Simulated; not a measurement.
# TiB2: gaps at several levels of theory

How do gap and band edges of TiB2 move from rung to rung, and at what price?

Method: DFT PBEsol, scalar-relativistic, plane waves, PAW.

That is the level of the relaxation; later steps name their own.

**Experimental background.**

A printed reference work, monograph reports, for a bulk crystal of TiB2: lattice constant a 3.028 Å; lattice constant c 3.228 Å.

How close the calculation comes is told below.

### Step 1. Starting point

It takes space group P6/mmm (No. 191, hexagonal). The conventional cell has a = 2.984 Å, b = 2.984 Å, c = 3.326 Å, α = 90.00°, β = 90.00°, γ = 120.00°. Around Ti (site symmetry 6/mmm) lie 12 B at 2.39 Å. Around B (site symmetry -6m2) lie 3 B at 1.72 Å and 6 Ti at 2.39 Å.

Coordinates:

```cif
data_structure
_symmetry_space_group_name_H-M 'P 1'
_symmetry_Int_Tables_number 1
_cell_length_a 2.9844
_cell_length_b 2.9844
_cell_length_c 3.3261
_cell_angle_alpha 90.000
_cell_angle_beta 90.000
_cell_angle_gamma 120.000
_cell_volume 25.66
loop_
_atom_site_label
_atom_site_type_symbol
_atom_site_fract_x
_atom_site_fract_y
_atom_site_fract_z
_atom_site_occupancy
Ti1 Ti 0.00000 0.00000 0.00000 1
B1 B 0.33333 0.66667 0.50000 1
B2 B 0.66667 0.33333 0.50000 1
```

### Step 2. A first look at the start

The input, input.yaml:

```yaml
crystal:
  lattice:
    - [2.98437198, 0.0, 0.0]
    - [-1.49218599, 2.58454195, 0.0]
    - [0.0, 0.0, 3.32611552]
  atoms:
    - { symbol: Ti, position: [0.0, 0.0, 0.0] }
    - { symbol: B, position: [0.33333333, 0.66666667, 0.5] }
    - { symbol: B, position: [0.66666667, 0.33333333, 0.5] }
basis:
  ecutwfc: 420
kpoints:
  mp_grid: { grid: [9, 9, 6] }
hamiltonian:
  xc: pbesol
scf:
  occupations: { method: gaussian, width: 0.1 }
output:
  forces: true
  stress: true
  eigenvalues: true
```

Run with:

```console
$ dft run input.yaml --threads 1 --pin off --max-ram 2560MiB --backend cpu --events-out ev --progress --plain --runs-dir out
```

The program printed, shortened:

```text
Warning: RAYON_NUM_THREADS=1 ignored (pool sized by the plan → 1); use --threads N
[...]
Pseudopotentials: kind: paw
Pseudopotential: Ti, paw, valence charge 12, recommended cutoff 420 eV (normal), Ti.paw
Pseudopotential: B, paw, valence charge 3, recommended cutoff 420 eV (normal), B.paw
Functional definition: PBEsol
[...]
Crystal: 3 atoms, lattice volume = 25.655 Å³
Basis set: ecut = 420 eV, 503 PW (Γ), exchange–correlation on 40×40×48 points (8 copies of the dense FFT grid, shifted against one another)
Bands: 13, of which v1, the nominal top of the filled ones, is band 9 counted from 1 (8 counted from 0)
Symmetry: 24 space group operations
Space group: P6/mmm (ITA 191), of the structure as read, at distance tolerance 2.9e-5 Å
k-points: 48 of 486
[...]
SCF iter   1: F=—  HF=-2782.555993 eV  |F-HF|=—  |Δ(HF+E_count)|=         —  Δρ=6.17e-3  dr2=7.68e-3  ethr=1.77e-3  ⟨swp⟩=4.5  Hψ=3070  notcnv=0
[...]
SCF iter   6: F=-2782.552331 eV  HF=-2782.552331 eV  |F-HF|=2.73e-12  |Δ(HF+E_count)|=   3.85e-9  Δρ=3.69e-7  dr2=1.45e-11  ethr=3.69e-11  ⟨swp⟩=2.0  Hψ=1892  notcnv=0
[...]
SCF converged after 6 iterations
Free energy (F): -2782.552331 eV
[...]
E sigma→0 (E₀):  -2782.551527 eV
Entropy (-TS):   -0.001609 eV (-0.536 meV/atom)
Fermi energy:    15.095974 eV
[...]
--- Forces (eV/Å), atoms counted from 1 ---
  atom   1  Ti     0.00000000     0.00000000     0.00000000
  atom   2  B      0.00000000    -0.00000000     0.00000000
  atom   3  B     -0.00000000     0.00000000     0.00000000
[...]
--- Stress (GPa, compression-positive) ---
        4.068335       0.000000       0.000000
        0.000000       4.068335       0.000000
        0.000000       0.000000     -17.698729
  P = ⅓ Tr σ = -3.1874 GPa (-31.874 kbar)
--- Band table (eV; the first three rows and the last of 48) ---
  k-point 0: bands = ["-41.6632", "-18.1633", "-17.7670", "-17.7670", "1.5311", "12.2655", "12.7698", "12.7698", "12.7874", "16.9558", "16.9558", "18.4847", "18.4847"]
[...]
```

It took 4.2 s on 1 thread of Intel Xeon at 2.70GHz, shared host; peak memory 0.32 GiB.

From the probe: pressure -3.2 GPa, largest force 0.00 eV/Å, gap on this mesh none (metal). The gap decides the next run's mesh: 18×18×12 points.

### Step 3. Relaxing cell and atoms

input.yaml, as its differences from that of step 2:

```diff
@@ -12,3 +12,3 @@
 kpoints:
-  mp_grid: { grid: [9, 9, 6] }
+  mp_grid: { grid: [18, 18, 12] }
 hamiltonian:
@@ -21 +21,10 @@
   eigenvalues: true
+  write_density: true
+  write_potential: true
+  elf: true
+  volumetric_format: npy
+relax:
+  adjacent_minimum: "off"
+  f_tol: 0.005
+  max_steps: 80
+  cell: { stress_tol: 0.05 }
```

Run with:

```console
$ dft run input.yaml --threads 1 --pin off --max-ram 2560MiB --backend cpu --events-out ev --progress --plain --runs-dir out
```

The program printed:

```text
Warning: RAYON_NUM_THREADS=1 ignored (pool sized by the plan → 1); use --threads N
Engine: dft, x86_64-unknown-linux-gnu
[... 4 set-up lines as earlier in the session ...]
  exchange = pbesol_x
  correlation = pbesol_c
Crystal: 3 atoms, lattice volume = 25.655 Å³
Basis set: ecut = 420 eV, 503 PW (Γ), exchange–correlation on 40×40×48 points (8 copies of the dense FFT grid, shifted against one another)
Bands: 13, of which v1, the nominal top of the filled ones, is band 9 counted from 1 (8 counted from 0)
[... 2 set-up lines as earlier in the session ...]
k-points: 259 of 3888
Non-local potential: Ti, projectors of the file, l = 0: 3, l = 1: 2, l = 2: 3, l = 3: 1
Non-local potential: B, projectors of the file, l = 0: 2, l = 1: 2, l = 2: 1
PAW form: soft (Blöchl's): semilocal exchange-correlation on the pseudo side does not see the compensation charge
PAW frozen core: Ti, regenerated for the run's functional, and the local potential with it (the file was generated under x = pbe(κ = 0.804, μ = 0.2195149727645171), c = pbe(β = 0.06672455060314922))
PAW frozen core: B, regenerated for the run's functional, and the local potential with it (the file was generated under x = pbe(κ = 0.804, μ = 0.2195149727645171), c = pbe(β = 0.06672455060314922))
PAW one-centre angular grid: Ti, 590 points (default); XC on 64 Gauss nodes
PAW one-centre angular grid: B, 110 points (default); XC on 64 Gauss nodes
Initial density: superposition of atomic densities (neutral atoms: chi_scale 0, normalization atom), corrected by the library's trained network
Initial wavefunctions: pseudopotential atomic-orbital guess
Functional: x = pbesol(κ = 0.804, μ = 0.12345679012345678), c = pbesol(β = 0.046)
SCF iter   1: F=—  HF=-2782.561076 eV  |F-HF|=—  |Δ(HF+E_count)|=         —  Δρ=6.24e-3  dr2=7.86e-3  ethr=1.77e-3  ⟨swp⟩=4.4  Hψ=16660  notcnv=0
preconditioner: auto → none  [metal: Δε(μ)=0.065 eV  Ē_g=8.027 eV  σ=0.100 eV  W_gap=0.34  n_scr=8 (ndim 8)  ℏωp=23.2 eV  f_vac=0.000  D(μ)=0.21/eV (n_scr^D=0)  sad-step TF]
SCF iter   2: F=—  HF=-2782.558311 eV  |F-HF|=—  |Δ(HF+E_count)|=   2.76e-3  Δρ=3.11e-3  dr2=2.55e-3  ethr=4.37e-5  ⟨swp⟩=2.4  Hψ=7258  notcnv=0
SCF iter   3: F=—  HF=-2782.557359 eV  |F-HF|=—  |Δ(HF+E_count)|=   9.52e-4  Δρ=3.15e-4  dr2=2.95e-5  ethr=1.42e-5  ⟨swp⟩=2.1  Hψ=4753  notcnv=0
SCF iter   4: F=—  HF=-2782.557349 eV  |F-HF|=—  |Δ(HF+E_count)|=   9.54e-6  Δρ=4.55e-5  dr2=4.23e-7  ethr=1.64e-7  ⟨swp⟩=2.7  Hψ=4810  notcnv=0
iter 5 did not close the SCF: its close was put off for the readings that it lacked (scf_convergence_deferred on its scf_iter line)
SCF iter   5: F=-2782.557349 eV  HF=-2782.557349 eV  |F-HF|=6.28e-10  |Δ(HF+E_count)|=   7.35e-8  Δρ=3.27e-6  dr2=1.74e-9  ethr=2.35e-9  ⟨swp⟩=2.2  Hψ=4213  notcnv=0
SCF iter   6: F=-2782.557349 eV  HF=-2782.557349 eV  |F-HF|=4.68e-11  |Δ(HF+E_count)|=  1.59e-10  Δρ=5.08e-7  dr2=6.56e-11  ethr=9.64e-12  ⟨swp⟩=4.3  Hψ=16672  notcnv=0
SCF 1 converged in 6 iterations: F = -2782.557349 eV  dr2 = 6.56e-11
relax step   1: F+E_penalty+E_count = -2782.55734914 eV  Δ(F+E_penalty+E_count) = +0.000e0 eV  max|allowed force component| = 1.049e-16 eV/Å  Δτ_max = 0.0000 Å  P = -3.236 GPa  Ω = 25.655 Å³  (6 SCF iters, dr2 threshold 1.00e-7 eV, accepted)
Crystal: 3 atoms, lattice volume = 25.063 Å³
Basis set: ecut = 420 eV, 479 PW (Γ), exchange–correlation on 40×40×48 points (8 copies of the dense FFT grid, shifted against one another)
Initial density: handed on by an earlier stage of this run
Initial wavefunctions: those handed on with the density
iter 1 solved again at ethr=3.56e-5 eV; its pass at ethr=3.10e-3 eV (dr2=6.42e-3 eV) is discarded
SCF iter   1: F=—  HF=-2782.626224 eV  |F-HF|=—  |Δ(HF+E_count)|=         —  Δρ=5.66e-3  dr2=6.58e-3  ethr=3.56e-5  ⟨swp⟩=1.1  Hψ=23205  notcnv=0
preconditioner: auto → none  [metal: Δε(μ)=0.030 eV  Ē_g=8.263 eV  σ=0.100 eV  W_gap=0.16  n_scr=8 (ndim 8)  ℏωp=23.5 eV  f_vac=0.000  D(μ)=0.31/eV (n_scr^D=0)]
SCF iter   2: F=—  HF=-2782.623944 eV  |F-HF|=—  |Δ(HF+E_count)|=   2.28e-3  Δρ=2.07e-3  dr2=6.47e-4  ethr=3.56e-5  ⟨swp⟩=2.3  Hψ=5057  notcnv=0
SCF iter   3: F=—  HF=-2782.623794 eV  |F-HF|=—  |Δ(HF+E_count)|=   1.50e-4  Δρ=3.70e-4  dr2=1.17e-5  ethr=3.59e-6  ⟨swp⟩=2.6  Hψ=5061  notcnv=0
SCF iter   4: F=—  HF=-2782.623796 eV  |F-HF|=—  |Δ(HF+E_count)|=   2.30e-6  Δρ=4.19e-5  dr2=1.71e-7  ethr=6.52e-8  ⟨swp⟩=2.0  Hψ=4575  notcnv=0
iter 5 did not close the SCF: its close was put off for the readings that it lacked (scf_convergence_deferred on its scf_iter line)
SCF iter   5: F=-2782.623796 eV  HF=-2782.623796 eV  |F-HF|=2.43e-9  |Δ(HF+E_count)|=   2.48e-8  Δρ=6.11e-6  dr2=3.08e-9  ethr=9.52e-10  ⟨swp⟩=2.5  Hψ=5585  notcnv=0
SCF iter   6: F=-2782.623796 eV  HF=-2782.623796 eV  |F-HF|=2.73e-12  |Δ(HF+E_count)|=   2.63e-9  Δρ=6.18e-7  dr2=5.25e-11  ethr=1.71e-11  ⟨swp⟩=4.2  Hψ=16473  notcnv=0
SCF 2 converged in 6 iterations: F = -2782.623796 eV  dr2 = 5.25e-11
relax step   2: F+E_penalty+E_count = -2782.62379632 eV  Δ(F+E_penalty+E_count) = -6.645e-2 eV  max|allowed force component| = 2.837e-16 eV/Å  Δτ_max = 0.0000 Å  P = +0.338 GPa  Ω = 25.063 Å³  energy of the carried Pulay correction = +6.532e-4 eV  (6 SCF iters, dr2 threshold 3.00e-7 eV, accepted)
Crystal: 3 atoms, lattice volume = 25.127 Å³
iter 1 solved again at ethr=4.16e-7 eV; its pass at ethr=3.10e-3 eV (dr2=7.48e-5 eV) is discarded
SCF iter   1: F=—  HF=-2782.624592 eV  |F-HF|=—  |Δ(HF+E_count)|=         —  Δρ=6.15e-4  dr2=8.61e-5  ethr=4.16e-7  ⟨swp⟩=2.0  Hψ=22327  notcnv=0
preconditioner: auto → none  [metal: Δε(μ)=0.030 eV  Ē_g=8.241 eV  σ=0.100 eV  W_gap=0.17  n_scr=8 (ndim 8)  ℏωp=23.4 eV  f_vac=0.000  D(μ)=0.28/eV (n_scr^D=0)]
SCF iter   2: F=—  HF=-2782.624564 eV  |F-HF|=—  |Δ(HF+E_count)|=   2.79e-5  Δρ=2.12e-4  dr2=7.65e-6  ethr=4.16e-7  ⟨swp⟩=2.8  Hψ=5436  notcnv=0
iter 3 did not close the SCF: its close was put off for the readings that it lacked (scf_convergence_deferred on its scf_iter line)
SCF iter   3: F=-2782.624562 eV  HF=-2782.624562 eV  |F-HF|=1.20e-8  |Δ(HF+E_count)|=   1.95e-6  Δρ=3.89e-5  dr2=1.39e-7  ethr=4.25e-8  ⟨swp⟩=2.7  Hψ=5031  notcnv=0
iter 4 did not close the SCF: its close was put off for the readings that it lacked (scf_convergence_deferred on its scf_iter line)
SCF iter   4: F=-2782.624562 eV  HF=-2782.624562 eV  |F-HF|=9.50e-11  |Δ(HF+E_count)|=   2.87e-8  Δρ=4.57e-6  dr2=1.79e-9  ethr=7.72e-10  ⟨swp⟩=2.3  Hψ=4526  notcnv=0
iter 5 did not close the SCF: its close was put off for the readings that it lacked (scf_convergence_deferred on its scf_iter line)
SCF iter   5: F=-2782.624562 eV  HF=-2782.624562 eV  |F-HF|=3.73e-11  |Δ(HF+E_count)|=  7.41e-10  Δρ=6.81e-7  dr2=3.99e-11  ethr=9.93e-12  ⟨swp⟩=2.9  Hψ=5711  notcnv=0
SCF iter   6: F=-2782.624562 eV  HF=-2782.624562 eV  |F-HF|=1.36e-12  |Δ(HF+E_count)|=  4.05e-11  Δρ=6.22e-8  dr2=5.55e-13  ethr=1.00e-12  ⟨swp⟩=4.0  Hψ=13700  notcnv=0
SCF 3 converged in 6 iterations: F = -2782.624562 eV  dr2 = 5.55e-13
relax step   3: F+E_penalty+E_count = -2782.62456188 eV  Δ(F+E_penalty+E_count) = -7.656e-4 eV  max|allowed force component| = 2.899e-16 eV/Å  Δτ_max = 0.0000 Å  P = -0.120 GPa  Ω = 25.127 Å³  energy of the carried Pulay correction = +5.811e-4 eV  (6 SCF iters, dr2 threshold 3.00e-7 eV, accepted)
[... 13 lines left out ...]
relax step   4: F+E_penalty+E_count = -2782.62458007 eV  Δ(F+E_penalty+E_count) = -1.819e-5 eV  max|allowed force component| = 1.480e-16 eV/Å  Δτ_max = 0.0000 Å  P = -0.033 GPa  Ω = 25.118 Å³  energy of the carried Pulay correction = +5.930e-4 eV  (6 SCF iters, accepted)
[... 16 lines left out ...]
relax step   5: F+E_penalty+E_count = -2782.62430800 eV  Δ(F+E_penalty+E_count) = +2.721e-4 eV  max|allowed force component| = 1.789e-16 eV/Å  Δτ_max = 0.0000 Å  P = -0.048 GPa  Ω = 25.118 Å³  stress off target by 1.00e-1 GPa  SCF on the basis re-selected at this cell (its energy is not comparable with the rows above)  (8 SCF iters)
[... 16 lines left out ...]
relax step   6: F+E_penalty+E_count = -2782.62431630 eV  Δ(F+E_penalty+E_count) = -8.305e-6 eV  max|allowed force component| = 1.974e-16 eV/Å  Δτ_max = 0.0000 Å  P = +0.001 GPa  Ω = 25.113 Å³  energy of the carried Pulay correction = +6.674e-6 eV  (7 SCF iters, accepted)
iter 1 solved again at ethr=2.20e-9 eV; its pass at ethr=3.10e-3 eV (dr2=3.96e-7 eV) is discarded
SCF iter   1: F=—  HF=-2782.624311 eV  |F-HF|=—  |Δ(HF+E_count)|=         —  Δρ=5.48e-7  dr2=1.25e-11  ethr=2.20e-9  ⟨swp⟩=3.1  Hψ=26667  notcnv=0
preconditioner: auto → none  [metal: Δε(μ)=0.025 eV  Ē_g=8.245 eV  σ=0.100 eV  W_gap=0.14  n_scr=8 (ndim 8)  ℏωp=23.4 eV  f_vac=0.000  D(μ)=0.28/eV (n_scr^D=0)]
iter 2 did not close the SCF: its close was put off for the readings that it lacked (scf_convergence_deferred on its scf_iter line)
SCF iter   2: F=-2782.624311 eV  HF=-2782.624311 eV  |F-HF|=4.09e-12  |Δ(HF+E_count)|=   2.68e-7  Δρ=2.66e-7  dr2=2.14e-12  ethr=1.00e-12  ⟨swp⟩=2.1  Hψ=5744  notcnv=0
iter 3 did not close the SCF: its close was put off for the readings that it lacked (scf_convergence_deferred on its scf_iter line)
SCF iter   3: F=-2782.624311 eV  HF=-2782.624311 eV  |F-HF|=9.09e-13  |Δ(HF+E_count)|=  3.64e-12  Δρ=9.97e-8  dr2=3.58e-13  ethr=1.00e-12  ⟨swp⟩=1.0  Hψ=3367  notcnv=0
iter 4 did not close the SCF: its close was put off for the readings that it lacked (scf_convergence_deferred on its scf_iter line)
SCF iter   4: F=-2782.624311 eV  HF=-2782.624311 eV  |F-HF|=4.55e-13  |Δ(HF+E_count)|=  9.09e-13  Δρ=8.31e-9  dr2=1.21e-14  ethr=1.00e-12  ⟨swp⟩=1.0  Hψ=3367  notcnv=0
iter 5 did not close the SCF: its close was put off for the readings that it lacked (scf_convergence_deferred on its scf_iter line)
SCF iter   5: F=-2782.624311 eV  HF=-2782.624311 eV  |F-HF|=4.55e-13  |Δ(HF+E_count)|=  4.55e-13  Δρ=2.26e-9  dr2=3.74e-16  ethr=1.00e-12  ⟨swp⟩=1.0  Hψ=3367  notcnv=0
SCF iter   6: F=-2782.624311 eV  HF=-2782.624311 eV  |F-HF|=4.55e-13  |Δ(HF+E_count)|=    0.00e0  Δρ=8.64e-10  dr2=5.40e-17  ethr=1.00e-12  ⟨swp⟩=1.6  Hψ=8086  notcnv=0
SCF 7 converged in 6 iterations: F = -2782.624311 eV  dr2 = 5.40e-17
relax step   7: F+E_penalty+E_count = -2782.62431134 eV  Δ(F+E_penalty+E_count) = +4.967e-6 eV  max|allowed force component| = 1.480e-16 eV/Å  Δτ_max = 0.0000 Å  P = +0.000 GPa  Ω = 25.113 Å³  stress off target by 4.73e-4 GPa  SCF on the basis re-selected at this cell (its energy is not comparable with the rows above)  (6 SCF iters)
basis re-selected at this cell: Δ(F+E_penalty+E_count) = +4.967e-6 eV, ΔP = -0.000 GPa vs the last step (what re-selecting the basis moved, of the pressure what is left beyond the Pulay correction that the steps carried, after the strain that the cell walked since its last selection, with what the two solves' SCF thresholds leave and, on support functions, any second-order correction that the steps lacked; it is no measure of the basis error at this ecutwfc). This SCF's stress stands 4.73e-4 GPa from its target on what of the cell is left free (relax.cell.stress_tol is 5.00e-2 GPa) and its largest allowed force component is 1.48e-16 eV/Å (relax.f_tol is 5.00e-3 eV/Å): within both
SCF converged after 6 iterations
Free energy (F): -2782.624311 eV
Harris-Foulkes:  -2782.624311 eV  (|F-HF|=4.55e-13)
Internal energy: -2782.622892 eV  (E = F + TS)
E sigma→0 (E₀):  -2782.623601 eV
Entropy (-TS):   -0.001420 eV (-0.473 meV/atom)
Fermi energy:    15.454067 eV
--- Per-component energies (eV) ---
  E_band       = -87.614567
  E_kinetic    = 377.258087
  E_local      = -775.755200  (includes V_loc(G=0)·N_el)
  E_nonlocal   = 30.178889
  E_hartree    = 329.725847
  E_xc         = -164.669796
  E_vxc        = -202.996930  (∫ρ·V_xc dr)
  E_paw        = -1173.365436  (= ΣΔE_a)
  E_vpaw       = -175.751190  (= ΣTr[D̂ρ^β])
  E_aug_tail   = 0.000083  (compensation charges beyond the density's cutoff)
  E_ewald      = -1406.164171
  E_core_change = 0.168806  (= ΣΔE_core)
  E_smearing   = -0.001420  (= −TS)
  E_closure    = -0.000000  (closes the sum)
  Σ components = -2782.624311   (vs F -2782.624311, Δ=0.00e0)
--- Forces (eV/Å), atoms counted from 1 ---
  atom   1  Ti    -0.00000000     0.00000000     0.00000000
  atom   2  B      0.00000000    -0.00000000     0.00000000
  atom   3  B      0.00000000     0.00000000     0.00000000
  max |Σ_I F_I| component: 5.55e-17 eV/Å
--- Stress (GPa, compression-positive) ---
        0.000473       0.000000       0.000000
        0.000000       0.000473       0.000000
        0.000000       0.000000      -0.000236
  P = ⅓ Tr σ = 0.0002 GPa (0.002 kbar)
--- Band table (eV; the first three rows and the last of 259) ---
  k-point 0: bands = ["-41.1751", "-17.6423", "-17.3227", "-17.3227", "1.8434", "12.7197", "12.7197", "13.2188", "13.2484", "17.4002", "17.4002", "19.2711", "19.2711"]
  k-point 1: bands = ["-41.1739", "-17.6584", "-17.3214", "-17.3214", "1.9410", "12.1552", "12.7959", "12.7959", "14.2159", "17.1406", "17.1406", "19.1002", "19.1002"]
  k-point 2: bands = ["-41.1706", "-17.7021", "-17.3179", "-17.3179", "2.2238", "11.0176", "13.0222", "13.0222", "15.0990", "16.5866", "16.5866", "18.6240", "18.6240"]
  k-point 258: bands = ["-41.0909", "-17.7603", "-17.5933", "-17.5933", "6.7981", "6.7981", "9.6899", "12.2101", "12.2101", "18.0752", "19.8954", "19.8954", "20.0900"]
--- Relaxed structure (5 steps of the walk, 5 accepted, 2 SCFs on fresh bases) ---
  F+E_penalty+E_count = -2782.62431134 eV   max|allowed force component| = 1.480e-16 eV/Å   (the final SCF, on the basis selected at the relaxed cell)
  cell:  # Å, volume = 25.1129 Å³
    - [3.0170315501041425, 0.0, 0.0]
    - [-1.5085157750520712, 2.6128259664093307, 0.0]
    - [0.0, 0.0, 3.1857066492760677]
  atoms:
    - { symbol: Ti, position: [3.6453878464320557e-35, 4.2433441926833923e-35, 0.0] }
    - { symbol: B, position: [0.33333333333333337, 0.6666666666666667, 0.49999999999999994] }
    - { symbol: B, position: [0.6666666666666667, 0.33333333333333337, 0.49999999999999994] }
```

It took 62 s on 1 thread of Intel Xeon at 2.70GHz, shared host; peak memory 0.42 GiB.

The steps of the relaxation:

| step | E - E(step 1) (eV/cell) | largest force component (eV/Å) | pressure (GPa) | volume (Å³) |
| --- | --- | --- | --- | --- |
| 1 | 0.0000 | 0.0000 | -3.24 | 25.66 |
| 2 | -0.0664 | 0.0000 | 0.34 | 25.06 |
| 3 | -0.0672 | 0.0000 | -0.12 | 25.13 |
| 4 | -0.0672 | 0.0000 | -0.03 | 25.12 |
| 5 | -0.0670 | 0.0000 | -0.05 | 25.12 |
| 6 | -0.0670 | 0.0000 | 0.00 | 25.11 |
| 7 | -0.0670 | 0.0000 | 0.00 | 25.11 |

Step 1 is the start. Steps 5, 7 each repeat the geometry before them on a plane-wave basis chosen anew, so the energy can jump there without any move.

|  | before | after | change |
| --- | --- | --- | --- |
| a (Å) | 2.984 | 3.017 | +1.1 % |
| b (Å) | 2.984 | 3.017 | +1.1 % |
| c (Å) | 3.326 | 3.186 | -4.2 % |
| volume (Å³/atom) | 8.55 | 8.37 | -2.1 % |
| shortest distance (Å) | 1.723 | 1.742 | +1.1 % |
| space group (0.01 Å) | P6/mmm | P6/mmm | same |

The run keeps the 24 symmetry operations of the start, so it could not have lowered the symmetry.

Density in a lattice plane of the grid's cell (edges 3.02 and 3.02 Å, at 0.500 of the third edge), which holds B.

Ten even steps from '0' (0.19 e/Å³) to '9' (0.86 e/Å³):
```
000112356789987643210000
001123467899987543210000
011234678999986543211000
123356777778876543211111
234567765456776543222222
456777632246877554333333
667887422368987655444455
789987434689988766666667
899997667899998887777888
999988788999999988788999
888877778889999876679999
776666666788998643478998
655444455678986322478876
433333345577864223677765
222222234567765456776543
111111234567887777765332
000011234568999987643211
000001234578999876432110
000001234678998765321100
000011245688988654211000
```
Columns run along the first of these edges and rows up along the second, over one cell in 24 and 20 even steps from the bottom left corner. Atoms in the plane (fractional): B at (0.33, 0.67), B at (0.67, 0.33).

ELF in the same plane.

Ten even steps from '0' (0.01) to '9' (0.86):
```
223345678999999876543222
233456777888887766543222
344566665555666666543333
456665533222356666554444
667764210001246776655555
777753000001367877666667
888742000013678887766678
998742000135899987666788
998742012368999876556789
998753235789998753235789
998765567899986321024789
988766678999853100024789
887666778887631000024788
776666677876310000035777
655555667764210001246776
444445566665322233556665
333334566666655556666544
222234566778888877765433
222234567899999987654332
122345678999999987654322
```
Columns run along the first of these edges and rows up along the second, over one cell in 24 and 20 even steps from the bottom left corner. Atoms in the plane (fractional): B at (0.33, 0.67), B at (0.67, 0.33).

Both are smooth fields of the valence electrons: close to the nuclei they are not physical.

Maxima of ELF outside the ion cores: 0.86 on the B–B line, 0.9 Å from B.

[end of part 1 of 2]
